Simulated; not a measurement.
Ionisation potentials (IP, minus the valence top) and electron affinities (EA, minus the conduction bottom) of 1T monolayers, computed with a plane-wave code on cells relaxed with r2SCAN. Levels count from the vacuum; they are Kohn-Sham or hybrid levels of free sheets, without interface dipoles, strain from stacking or quasiparticle shifts. Simulated, non-magnetic, generated structures, which need not be known phases.

```
sheet  a (Å)  IP, r2SCAN (eV)  EA, r2SCAN (eV)  IP, HSE06 (eV)  EA, HSE06 (eV)
 TiS2  3.425             6.12             5.77            6.35            5.51
 ZrS2  3.693             6.82             5.23            7.13            5.06
 HfS2  3.649             6.73             5.04            7.06            4.87
```

Band edges with HSE06: TiS2 Γ → M; ZrS2 Γ → M; HfS2 Γ → M.

**Question.** How do the edges move across the family with HSE06?

**Answer.** The IP runs from 6.35 eV (TiS2) to 7.13 eV (ZrS2), a span of 0.78 eV; the EA spans 0.64 eV. In order of IP: TiS2, HfS2, ZrS2.

Spin-orbit coupling is left out, which matters wherever the heavy atoms make up the band edges.

Run times: 10 of the runs behind this (inputs of 3 atoms) took 3.7 to 27 s of wall time each (median 8 s), on 2 threads of AMD EPYC 7R13 (Zen 3), plus one NVIDIA H100 GPU for 6 of the runs. The hosts were shared with other jobs. The program was a development build.
